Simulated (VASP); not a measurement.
**Input and output of a VASP PBE single-point calculation on BeSe (strained zincblende)**

INCAR

```
SIGMA = 0.02
IBRION = -1
PREC = Accurate
EDIFF = 1E-7
NELM = 120
LREAL = .FALSE.
NSW = 0
LWAVE = .FALSE.
ISMEAR = -1
LASPH = .TRUE.
ISIF = 2
ENCUT = 520
GGA = PE
LCHARG = .FALSE.
NBANDS = 11
```

KPOINTS

```
KPOINTS created by Atomic Simulation Environment
0
Gamma
8 8 8
0 0 0
```

KPOINTS_OPT

```
special points
6
Reciprocal
0.0000000000 0.0000000000 0.0000000000 1
-0.5000000000 -0.5000000000 0.0000000000 1
-0.3750000000 -0.3750000000 0.2500000000 1
-0.3750000000 0.0000000000 0.3750000000 1
0.0000000000 0.0000000000 0.5000000000 1
-0.5000000000 -0.2500000000 0.2500000000 1
```

POSCAR

```
Be Se
 1.0000000000000000
    -0.0099369862000000    2.5810353763000000    2.5810353763000000
     2.5810353763000000   -0.0099369862000000    2.5810353763000000
     2.5710983901000000    2.5710983901000000    0.0000000000000000
 Be  Se
   1   1
Cartesian
 -0.0000000000000000 -0.0000000000000000 -0.0019870982556248
  1.2855491950500000  1.2855491950500000  1.2925047864056247
```

VASP ran with the recommended PBE PAW datasets (8 valence electrons in the cell).

Command

```
mpirun -np 1 vasp_std
```

OSZICAR

```
N       E                     dE             d eps       ncg     rms          rms(c)
DAV:   1     0.215004524843E+02    0.21500E+02   -0.36004E+03  2090   0.606E+02
DAV:   2    -0.773857903073E+01   -0.29239E+02   -0.28214E+02  2762   0.107E+02
DAV:   3    -0.896729373453E+01   -0.12287E+01   -0.12266E+01  2721   0.227E+01
DAV:   4    -0.897235344753E+01   -0.50597E-02   -0.50593E-02  2471   0.165E+00
DAV:   5    -0.897236977219E+01   -0.16325E-04   -0.16325E-04  2654   0.963E-02    0.334E+00
DAV:   6    -0.888803077630E+01    0.84339E-01   -0.46676E-02  2438   0.112E+00    0.208E+00
DAV:   7    -0.885641920524E+01    0.31612E-01   -0.87563E-02  2611   0.154E+00    0.244E-01
DAV:   8    -0.885750938384E+01   -0.10902E-02   -0.24724E-03  2336   0.287E-01    0.559E-02
DAV:   9    -0.885768624474E+01   -0.17686E-03   -0.19337E-04  2709   0.899E-02    0.286E-02
DAV:  10    -0.885769602836E+01   -0.97836E-05   -0.14457E-05  2400   0.200E-02    0.590E-03
DAV:  11    -0.885770081007E+01   -0.47817E-05   -0.68102E-06  2504   0.149E-02    0.253E-03
DAV:  12    -0.885770087399E+01   -0.63924E-07   -0.22957E-07  2557   0.301E-03
   1 F= -.88577009E+01 E0= -.88577009E+01  d E =-.232424E-10
       N       E                     dE             ncg
DAV:   1     0.105619195441E+04   -0.16858E+04      132
DAV:   2     0.882806055545E+03   -0.17339E+03      177
DAV:   3     0.877043752488E+03   -0.57623E+01      173
DAV:   4     0.877025200341E+03   -0.18552E-01      163
DAV:   5     0.877025153769E+03   -0.46572E-04      165
DAV:   6     0.877025153469E+03   -0.30042E-06      168
DAV:   7     0.877025153466E+03   -0.24604E-08      165
```

From OUTCAR

```
k-points           NKPTS =     95   k-points in BZ     NKDIM =     95   number of bands    NBANDS=     11

   NELECT =       8.0000    total number of electrons

   dimension x,y,z NGX =    28 NGY =   28 NGZ =   28
   dimension x,y,z NGXF=    56 NGYF=   56 NGZF=   56

  energy-cutoff  :      520.00
  volume of cell :       34.39
      direct lattice vectors                 reciprocal lattice vectors
    -0.009936986  2.581035376  2.581035376    -0.192977744  0.192977744  0.193720708
     2.581035376 -0.009936986  2.581035376     0.192977744 -0.192977744  0.193720708
     2.571098390  2.571098390  0.000000000     0.194469415  0.194469415 -0.193720708

 k-points in reciprocal lattice and weights: KPOINTS created by Atomic Simulation Env
   0.00000000  0.00000000  0.00000000       0.002
   0.12500000  0.00000000  0.00000000       0.008
   0.25000000  0.00000000  0.00000000       0.008
   0.37500000  0.00000000  0.00000000       0.008
   0.50000000  0.00000000  0.00000000       0.004
   0.12500000  0.12500000  0.00000000       0.004
   0.25000000  0.12500000  0.00000000       0.008
   0.37500000  0.12500000  0.00000000       0.008
   ...

 E-fermi :   3.6535

 k-point     1 :       0.0000    0.0000    0.0000
  band No.  band energies     occupation
      1     -10.4719      2.00000
      2       3.2328      2.00000
      3       3.2597      2.00000
      4       3.2880      2.00000
      5       7.5428      0.00000
      6       8.2257      0.00000
      7       8.2771      0.00000
      8       8.3165      0.00000
      9      15.2318      0.00000
     10      15.7442      0.00000
     11      15.7452      0.00000

 k-point     2 :       0.1250    0.0000    0.0000
  band No.  band energies     occupation
      1     -10.3221      2.00000
      2       1.9404      2.00000
      3       3.0480      2.00000
      4       3.0815      2.00000
      5       7.8115      0.00000
      6       8.5994      0.00000
      7       8.6561      0.00000
      8       9.3133      0.00000
      9      14.8212      0.00000
     10      14.8532      0.00000
     11      15.4171      0.00000

 k-point     3 :       0.2500    0.0000    0.0000
  band No.  band energies     occupation
      1      -9.9155      2.00000
      2      -0.1220      2.00000
      3       2.6476      2.00000
      4       2.6736      2.00000
      5       7.7334      0.00000
      6       9.1420      0.00000
      7       9.1901      0.00000
      8      11.5061      0.00000
      9      14.4871      0.00000
     10      14.5581      0.00000
     11      15.2948      0.00000

 k-point     4 :       0.3750    0.0000    0.0000
  band No.  band energies     occupation
      1      -9.4161      2.00000
      2      -1.7457      2.00000
      3       2.3273      2.00000
      4       2.3468      2.00000
      5       7.6276      0.00000
      6       9.2686      0.00000
      7       9.3072      0.00000
      8      12.9907      0.00000
      9      15.5675      0.00000
     10      15.7229      0.00000
     11      15.8076      0.00000

 k-point     5 :       0.5000    0.0000    0.0000
  band No.  band energies     occupation
      1      -9.1668      2.00000
      2      -2.3837      2.00000
      3       2.2105      2.00000
      4       2.2276      2.00000
      5       7.5850      0.00000
      6       9.2257      0.00000
      7       9.2626      0.00000
      8      13.2586      0.00000
      9      16.6837      0.00000
     10      17.4136      0.00000
     11      17.5353      0.00000

 k-point     6 :       0.1250    0.1250    0.0000
  band No.  band energies     occupation
      1     -10.2705      2.00000
      2       2.1470      2.00000
      3       2.6255      2.00000
      4       2.6937      2.00000
      5       7.7351      0.00000
      6       8.9062      0.00000
      7       9.1827      0.00000
      8       9.2509      0.00000
      9      13.3966      0.00000
     10      15.9739      0.00000
     11      16.0684      0.00000

 k-point     7 :       0.2500    0.1250    0.0000
  band No.  band energies     occupation
      1      -9.9467      2.00000
      2       0.4861      2.00000
      3       2.2234      2.00000
      4       2.3486      2.00000
      5       7.8288      0.00000
      6       9.0676      0.00000
      7      10.0230      0.00000
      8      10.4509      0.00000
      9      13.3119      0.00000
     10      15.9324      0.00000
     11      16.4093      0.00000

 k-point     8 :       0.3750    0.1250    0.0000
  band No.  band energies     occupation
      1      -9.4670      2.00000
      2      -1.2043      2.00000
      3       1.8885      2.00000
      4       1.9366      2.00000
      5       7.9985      0.00000
      6       9.2834      0.00000
      7      10.2223      0.00000
      8      11.2767      0.00000
      9      15.0770      0.00000
     10      16.2459      0.00000
     11      16.7683      0.00000

 k-point     9 :       0.5000    0.1250    0.0000
  band No.  band energies     occupation
      1      -9.1102      2.00000
      2      -2.1520      2.00000
      3       1.4788      2.00000
      4       1.9274      2.00000
      5       8.0667      0.00000
      6       9.2698      0.00000
      7       9.9760      0.00000
      8      12.8685      0.00000
      9      15.3338      0.00000
     10      17.5447      0.00000
     11      17.6173      0.00000

 k-point    10 :      -0.3750    0.1250    0.0000
  band No.  band energies     occupation
      1      -9.1976      2.00000
      2      -1.9365      2.00000
      3       1.3041      2.00000
      4       2.1896      2.00000
      5       8.2244      0.00000
      6       9.3793      0.00000
      7       9.7143      0.00000
      8      13.1037      0.00000
      9      15.2426      0.00000
     10      15.4554      0.00000
     11      17.7418      0.00000

 k-point    11 :      -0.2500    0.1250    0.0000
  band No.  band energies     occupation
      1      -9.6401      2.00000
      2      -0.6859      2.00000
      3       1.4565      2.00000
      4       2.6334      2.00000
      5       8.3862      0.00000
      6       9.3751      0.00000
      7       9.5759      0.00000
      8      11.5675      0.00000
      9      13.7012      0.00000
     10      15.6020      0.00000
     11      16.8667      0.00000

 k-point    12 :      -0.1250    0.1250    0.0000
  band No.  band energies     occupation
      1     -10.0870      2.00000
      2       0.9325      2.00000
      3       2.0725      2.00000
      4       3.0425      2.00000
      5       8.2971      0.00000
      6       8.8109      0.00000
      7       9.1255      0.00000
      8      10.3890      0.00000
      9      13.6913      0.00000
     10      14.7248      0.00000
     11      16.3825      0.00000

 k-point    13 :       0.2500    0.2500    0.0000
  band No.  band energies     occupation
      1      -9.7227      2.00000
      2       0.3435      2.00000
      3       1.6024      2.00000
      4       1.6850      2.00000
      5       7.0335      0.00000
      6       9.0280      0.00000
      7      11.2145      0.00000
      8      11.2430      0.00000
      9      13.3063      0.00000
     10      17.0278      0.00000
     11      17.4716      0.00000

 k-point    14 :       0.3750    0.2500    0.0000
  band No.  band energies     occupation
      1      -9.3242      2.00000
      2      -0.7591      2.00000
      3       1.0493      2.00000
      4       1.3534      2.00000
      5       7.1013      0.00000
      6       8.9026      0.00000
      7      11.5085      0.00000
      8      11.9183      0.00000
      9      15.3040      0.00000
     10      17.6167      0.00000
     11      17.7864      0.00000

 k-point    15 :       0.5000    0.2500    0.0000
  band No.  band energies     occupation
      1      -8.9594      2.00000
      2      -1.6061      2.00000
      3       0.3285      2.00000
      4       1.3363      2.00000
      5       7.3846      0.00000
      6      10.2728      0.00000
      7      11.3150      0.00000
      8      11.7403      0.00000
      9      15.8531      0.00000
     10      17.7323      0.00000
     11      18.0228      0.00000

 k-point    16 :      -0.3750    0.2500    0.0000
  band No.  band energies     occupation
      1      -8.9133      2.00000
      2      -1.6720      2.00000
      3      -0.1246      2.00000
      4       1.6348      2.00000
      5       7.7775      0.00000
      6      11.1039      0.00000
      7      11.2087      0.00000
      8      12.5994      0.00000
      9      13.6911      0.00000
     10      15.2509      0.00000
     11      19.0466      0.00000

 ...

  Total        0.1916368      0.1916368      0.1906147      0.1127311      0.0000000      0.0000000
  in kB        8.9286161      8.9286161      8.8809922      5.2522932      0.0000000      0.0000000
  external PRESSURE =       8.9127414 kB  Pullay stress =       0.0000000 kB

 POSITION                                       TOTAL-FORCE (eV/Angst)
 -----------------------------------------------------------------------------------
      2.57110      2.57110      5.16008         0.000000      0.000000     -0.003022
      1.28555      1.28555      1.29250         0.000000      0.000000      0.003022
 -----------------------------------------------------------------------------------
    total drift:                                0.000000      0.000000      0.000030

  FREE ENERGIE OF THE ION-ELECTRON SYSTEM (eV)
  ---------------------------------------------------
  free  energy   TOTEN  =        -8.8577008740 eV

  energy  without entropy=       -8.8577008740  energy(sigma->0) =       -8.85770087
```

| Property | Result |
| --- | --- |
| gap between bands v and c | 2.61 eV |
| least direct gap | 4.25 eV |
| pressure | 0.9 GPa |

Band v is the last that the valence electrons fill when counted band by band, and c is the next.

The run took about 31 s on one core of a shared host (Intel Xeon Platinum 8488C) and held 0.2 GiB at most.
